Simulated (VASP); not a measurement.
# Cr (P6_3/mmc) in VASP: a series of runs

One crystal, Cr, is run at these levels: revPBE; tasks: single point.

Program: VASP 6.6.1. These are calculated values, not measurements. Logs are shortened: lines on timing, memory, paths and dates and some standing lists are left out, and cuts for length are marked.

## 1. The crystal as given

Symmetry: P6_3/mmc, No. 194, hexagonal system. The conventional cell has a = 2.502 Å, b = 2.502 Å, c = 4.469 Å, α = 90.00°, β = 90.00°, γ = 120.00°. Around Cr (site symmetry -6m2) lie 12 Cr at 2.50 to 2.66 Å.

This isn't the form of Cr at room conditions, which is bcc.

## 2. Single point, revPBE

File INCAR:

```
PREC = Accurate
ENCUT = 520
EDIFF = 1E-6
ISMEAR = -1
SIGMA = 0.1
LREAL = F
LASPH = T
NELM = 80
ALGO = Normal
ISIF = 2
LWAVE = F
LCHARG = T
GGA = RE
LELF = T
LVHAR = T
NBANDS = 19
```

File KPOINTS:

```
regular mesh
0
Gamma
  16 16 8
```

File POSCAR:

```
Cr
1.0
    2.5020384049      0.0000000000      0.0000000000
   -1.2510192024      2.1668288199      0.0000000000
    0.0000000000      0.0000000000      4.4688933305
Cr
2
Direct
    0.3333333333      0.6666666667      0.2500000000
    0.6666666667      0.3333333333      0.7500000000
```

Potentials or basis: VASP PAW PBE potentials, release 64 (Cr_pv).

Launch:

```bash
$ cat potpaw_PBE.64/Cr_pv/POTCAR > POTCAR
$ mpirun -np 1 vasp_std > vasp.out
```

OUTCAR:

```text
PREC = Accurate
   ENCUT = 520
   EDIFF = 1E-6
   ISMEAR = -1
   LREAL = F
   LASPH = T
   NELM = 80
   ISIF = 2
   GGA = RE

 ion  position               nearest neighbor table
   1  0.333  0.667  0.250-   2 2.66   2 2.66   2 2.66   2 2.66   2 2.66   2 2.66
   2  0.667  0.333  0.750-   1 2.66   1 2.66   1 2.66   1 2.66   1 2.66   1 2.66

  LATTYP: Found a hexagonal cell.
 ALAT       =     2.5020384049
 C/A-ratio  =     1.7861010134

  Lattice vectors:

 A1 = (   2.5020384049,   0.0000000000,   0.0000000000)
 A2 = (  -1.2510192024,   2.1668288199,   0.0000000000)
 A3 = (   0.0000000000,   0.0000000000,   4.4688933305)

Analysis of symmetry for initial positions (statically):
=====================================================================
 Subroutine PRICEL returns:
 Original cell was already a primitive cell.

 Routine SETGRP: Setting up the symmetry group for a
 hexagonal supercell.

 Subroutine GETGRP returns: Found 24 space group operations
 (whereof 12 operations were pure point group operations)
 out of a pool of 24 trial point group operations.

The static configuration has the point symmetry D_3d.
 The point group associated with its full space group is D_6h.

Analysis of symmetry for dynamics (positions and initial velocities):
=====================================================================
 Subroutine PRICEL returns:
 Original cell was already a primitive cell.

 Routine SETGRP: Setting up the symmetry group for a
 hexagonal supercell.

 Subroutine GETGRP returns: Found 24 space group operations
 (whereof 12 operations were pure point group operations)
 out of a pool of 24 trial point group operations.

The dynamic configuration has the point symmetry D_3d.
 The point group associated with its full space group is D_6h.

 Subroutine INISYM returns: Found 24 space group operations
 (whereof 12 operations are pure point group operations),
 and found     1 'primitive' translations

----------------------------------------------------------------------------------------

                                     Primitive cell

  volume of cell :      24.2281

  direct lattice vectors                    reciprocal lattice vectors
     2.502038405  0.000000000  0.000000000     0.399674121  0.230751961  0.000000000
    -1.251019202  2.166828820  0.000000000     0.000000000  0.461503923  0.000000000
     0.000000000  0.000000000  4.468893331     0.000000000  0.000000000  0.223769047

  length of vectors
     2.502038405  2.502038405  4.468893331     0.461503923  0.461503923  0.223769047

  position of ions in fractional coordinates (direct lattice)
     0.333333333  0.666666667  0.250000000
     0.666666667  0.333333333  0.750000000

  ion indices of the primitive-cell ions
   primitive index   ion index
                 1           1
                 2           2

----------------------------------------------------------------------------------------

 KPOINTS: regular mesh

Automatic generation of k-mesh.
 Grid dimensions read from file:
 generate k-points for:   16   16    8

 Generating k-lattice:

  Cartesian coordinates                     Fractional coordinates (reciprocal lattice)
     0.024979633  0.014421998  0.000000000     0.062500000 -0.000000000  0.000000000
     0.000000000  0.028843995  0.000000000     0.000000000  0.062500000  0.000000000
     0.000000000  0.000000000  0.027971131     0.000000000  0.000000000  0.125000000

  Length of vectors
     0.028843995  0.028843995  0.027971131

  Shift w.r.t. Gamma in fractional coordinates (k-lattice)
     0.000000000  0.000000000  0.000000000

 Subroutine IBZKPT returns following result:
 ===========================================

 Found    150 irreducible k-points:

 Following reciprocal coordinates:
            Coordinates               Weight
  0.000000  0.000000  0.000000      1.000000
  0.062500 -0.000000  0.000000      6.000000
  0.125000 -0.000000  0.000000      6.000000
  0.187500 -0.000000  0.000000      6.000000
  0.250000 -0.000000  0.000000      6.000000
  0.312500  0.000000  0.000000      6.000000
[... 16 lines left out ...]
  0.187500  0.187500  0.000000      6.000000
  0.250000  0.187500  0.000000     12.000000
 [... further k-points ...]
   k-points           NKPTS =    150   k-points in BZ     NKDIM =    150   number of bands    NBANDS=     19
   number of dos      NEDOS =    301   number of ions     NIONS =      2
   total plane-waves  NPLWV =  14400
   dimension x,y,z NGX =    20 NGY =   20 NGZ =   36
   dimension x,y,z NGXF=    40 NGYF=   40 NGZF=   72
   ions per type =               2
   NGX,Y,Z   is equivalent  to a cutoff of  13.29, 13.29, 13.39 a.u.
   NGXF,Y,Z  is equivalent  to a cutoff of  26.58, 26.58, 26.78 a.u.
 SYSTEM =  unknown system
   PREC   = accura    normal or accurate (medium, high low for compatibility)
   ISTART =      0    job   : 0-new  1-cont  2-samecut
   ICHARG =      2    charge: 1-file 2-atom 10-const
   ISPIN  =      1    spin polarized calculation?
   LNONCOLLINEAR =      F non collinear calculations
   LSORBIT =      F    spin-orbit coupling
   LASPH  =      T    aspherical Exc in radial PAW
   ENCUT  =  520.0 eV  38.22 Ry    6.18 a.u.   4.65  4.65  8.31*2*pi/ulx,y,z
   NELM   =     80;   NELMIN=  2; NELMDL= -5     # of ELM steps
   EDIFF  = 0.1E-05   stopping-criterion for ELM
   LREAL  =      F    real-space projection
   EDIFFG = 0.1E-04   stopping-criterion for IOM
   NSW    =      0    number of steps for IOM
   IBRION =     -1    ionic relax: 0-MD 1-quasi-New 2-CG
   NFREE  =      0    steps in history (QN), initial steepest desc. (CG)
   ISIF   =      2    stress and relaxation
   ISYM   =      2    0-nonsym 1-usesym 2-fastsym
   POTIM  = 0.5000    time-step for ionic-motion
   TEBEG  =    0.0;   TEEND  =   0.0 temperature during run
   PSTRESS=    0.0 pullay stress
   NELECT =      24.0000    total number of electrons
   NUPDOWN=      -1.0000    fix difference up-down
   EMIN   =  10.00;   EMAX   =-10.00  energy-range for DOS
   EFERMI =   0.00;   METHOD = LEGACY
   ISMEAR =    -1;   SIGMA  =   0.10  broadening in eV -4-tet -1-fermi 0-gaus
   EFERMI_NEDOS =   21; number of points for ismear=-14 and -15
   IALGO  =     38    algorithm
   IMIX   =      4    mixing-type and parameters
     AMIX     =   0.40;   BMIX     =  1.00
     AMIX_MAG =   1.60;   BMIX_MAG =  1.00
  volume/ion in A,a.u.               =      12.11        81.75
  Fermi-wavevector in a.u.,A,eV,Ry     =   1.631946  3.083930 36.235675  2.663247
  Thomas-Fermi vector in A             =   2.723998
   LORBIT       =      0    0 simple, 1 ext, 2 COOP (PROOUT), +10 PAW based schemes
   GGA     = RE    functional components
   LHFCALC =     F    Hartree Fock is set to
   AEXX    =    0.0000 exact exchange contribution
   IVDW    =     0    specifies the selected vdW correction
   LEPSILON=     F    determine dielectric tensor
   LRPA    =     F    only Hartree local field effects (RPA)
 non-spin polarized calculation
  energy-cutoff  :      520.00
  volume of cell :       24.23
 maximum number of plane-waves:       673
 NGX is ok and might be reduce to    20
   NGX =  9   NGY =  9   NGZ = 17

 number of electron      24.0000010 magnetization

 Free energy of the ion-electron system (eV)
  ---------------------------------------------------
  ext. energy  EPLUGINS =         0.00000000
  ---------------------------------------------------
  free energy    TOTEN  =       -17.45669528 eV

  energy without entropy =      -17.34794851  energy(sigma->0) =      -17.40232189

 E-fermi :  10.2399     XC(G=0): -13.2913

 val. band max:       10.2380769184   @ k =   0.3125   0.2500   0.1250
 cond. band min:      10.2419286909   @ k =   0.3750   0.1250   0.1250
 fundamental gap:      0.0038517725
 Fermi energy:        10.2398915019

 k-point     1 :       0.0000    0.0000    0.0000
  band No.  band energies     occupation
      1     -33.0497      2.00000
      2     -32.4224      2.00000
      3     -32.2715      2.00000
      4     -32.2715      2.00000
      5     -32.2109      2.00000
      6     -32.2109      2.00000
[... 11 lines left out ...]
     18      12.3752      0.00000
     19      17.6722      0.00000

 k-point     2 :       0.0625   -0.0000    0.0000
  band No.  band energies     occupation
      1     -33.0397      2.00000
      2     -32.4234      2.00000
      3     -32.3019      2.00000
      4     -32.2797      2.00000
      5     -32.2420      2.00000
      6     -32.2165      2.00000
[... 11 lines left out ...]
     18      12.8018      0.00000
     19      17.6724      0.00000

 k-point     3 :       0.1250   -0.0000    0.0000
  band No.  band energies     occupation
      1     -33.0106      2.00000
      2     -32.4266      2.00000
      3     -32.3887      2.00000
      4     -32.3296      2.00000
      5     -32.3030      2.00000
      6     -32.2327      2.00000
[... 11 lines left out ...]
     18      13.7230      0.00000
     19      17.6732      0.00000

 k-point     4 :       0.1875   -0.0000    0.0000
  band No.  band energies     occupation
      1     -32.9653      2.00000
      2     -32.5186      2.00000
      3     -32.4581      2.00000
      4     -32.4332      2.00000
      5     -32.3372      2.00000
      6     -32.2574      2.00000
[... 11 lines left out ...]
     18      14.8422      0.00000
     19      17.6765      0.00000

 k-point     5 :       0.2500   -0.0000    0.0000
  band No.  band energies     occupation
      1     -32.9083      2.00000
      2     -32.6716      2.00000
      3     -32.6060      2.00000
      4     -32.4444      2.00000
      5     -32.3766      2.00000
      6     -32.2870      2.00000
[... 11 lines left out ...]
     18      16.0657      0.00000
     19      17.6836      0.00000
[... 334 lines left out ...]
      2     -32.9207      2.00000
      3     -32.7166      2.00000
      4     -32.5370      2.00000
      5     -32.5157      2.00000
      6     -32.4335      2.00000
[... 11 lines left out ...]
     18      17.5845      0.00000
     19      17.7377      0.00000

 k-point    22 :       0.4375    0.1250    0.0000
  band No.  band energies     occupation
      1     -33.0293      2.00000
      2     -32.9419      2.00000
      3     -32.6959      2.00000
      4     -32.5481      2.00000
      5     -32.5280      2.00000
      6     -32.4415      2.00000
[... 11 lines left out ...]
     18      16.7858      0.00000
     19      17.7158      0.00000

 k-point    23 :       0.1875    0.1875    0.0000
  band No.  band energies     occupation
      1     -32.8303      2.00000
      2     -32.7729      2.00000
      3     -32.7642      2.00000
      4     -32.4659      2.00000
      5     -32.4618      2.00000
      6     -32.3962      2.00000
[... 11 lines left out ...]
     18      17.7184      0.00000
     19      17.7703      0.00000

 k-point    24 :       0.2500    0.1875    0.0000
  band No.  band energies     occupation
      1     -32.8691      2.00000
      2     -32.8311      2.00000
      3     -32.7722      2.00000
      4     -32.5275      2.00000
      5     -32.4879      2.00000
      6     -32.4538      2.00000
[... 11 lines left out ...]
     18      17.7072      0.00000
     19      17.7174      0.00000

 [... further k-points ...]
[... 5 lines left out ...]
  --------------------------------------------------------------------------------------
  -------------------------------------------------------------------------------------
  Total       -0.0549583     -0.0549583     -0.0389990     -0.0000000      0.0000000      0.0000000
  in kB       -3.6343373     -3.6343373     -2.5789670     -0.0000000      0.0000000      0.0000000
  external PRESSURE =      -3.2825472 kB  Pullay stress =       0.0000000 kB

 VOLUME and BASIS-vectors are now :
 -----------------------------------------------------------------------------
  energy-cutoff  :      520.00
  volume of cell :       24.23
      direct lattice vectors                 reciprocal lattice vectors
     2.502038405  0.000000000  0.000000000     0.399674121  0.230751961  0.000000000
    -1.251019202  2.166828820  0.000000000     0.000000000  0.461503923  0.000000000
     0.000000000  0.000000000  4.468893331     0.000000000  0.000000000  0.223769047

 POSITION                                       TOTAL-FORCE (eV/Angst)
 -----------------------------------------------------------------------------------
     -0.00000      1.44455      1.11722        -0.000000      0.000000      0.000000
      1.25102      0.72228      3.35167         0.000000     -0.000000      0.000000
 -----------------------------------------------------------------------------------
    total drift:                                0.000000     -0.000000      0.000000

  FREE ENERGIE OF THE ION-ELECTRON SYSTEM (eV)
  ---------------------------------------------------
  free  energy   TOTEN  =       -17.4566952752 eV

  energy  without entropy=      -17.3479485143  energy(sigma->0) =      -17.40232189
```

It took 38 s on 1 thread of AMD EPYC 9R45 (Zen 5), shared host; peak memory 0.15 GiB.

Results:

```yaml
Free_energy: -17.4567 eV
Pressure: -0.3 GPa
Band_gap_on_the_k_mesh: none (metal or under the smearing width)
```

Caveat: the PAW data sets were made with another functional, which shifts forces and pressure a little; the run has no spin polarisation.

## 3. Single point, revPBE

This run uses another cell than the first one, of 13.08 Å³/atom, 1.080 times its volume.

File INCAR:

```
SYSTEM = Cr
PREC = Accurate ; ENCUT = 520
EDIFF = 1E-7 ; ISMEAR = -1
SIGMA = 0.1 ; LREAL = .False.
LASPH = .True. ; NELM = 80
ALGO = Normal ; ISIF = 2
LWAVE = .False. ; LCHARG = .False.
GGA = RE ; NBANDS = 19
```

File KPOINTS:

```
regular mesh
0
Gamma
  16 16 8
  0 0 0
```

File POSCAR:

```
Cr
1.0
    2.5670552940      0.0000000000      0.0000000000
   -1.2835276470      2.2231350975      0.0000000000
    0.0000000000      0.0000000000      4.5850200620
Cr
2
Direct
    0.3333333333      0.6666666667      0.2500000000
    0.6666666667      0.3333333333      0.7500000000
```

Potentials or basis: VASP PAW PBE potentials, release 64 (Cr_pv).

Launch:

```bash
$ cat potpaw_PBE.64/Cr_pv/POTCAR > POTCAR
$ mpirun -np 1 vasp_std > vasp.out
```

Wall time 43 s (1 thread of AMD EPYC 9R45 (Zen 5), shared host); peak memory 0.15 GiB.

It converged, with:

```
Free energy            : -17.3592 eV
Pressure               : -14.9 GPa
Band gap on the k mesh : none (metal or under the smearing width)
```

Stress tensor (GPa, compression positive):
```
-15.46   0.00   0.00
  0.00 -15.46   0.00
  0.00   0.00 -13.82
```

Levels at points of the mesh, in eV from the Fermi level:
```tsv
k point	band 10	band 11	band 12	band 13	band 14	band 15
(0.00, 0.00, 0.00)	-0.32	-0.29	-0.29	0.00	0.00	0.95
(0.50, 0.00, 0.00)	-0.80	-0.63	-0.27	-0.10	2.01	2.46
(0.00, 0.00, 0.50)	-1.42	-0.27	-0.27	-0.27	-0.27	1.58
(0.50, 0.00, 0.50)	-2.15	0.84	0.84	1.10	1.10	2.52
```

Caveat: the PAW data sets were made with another functional, which shifts forces and pressure a little; the run has no spin polarisation.
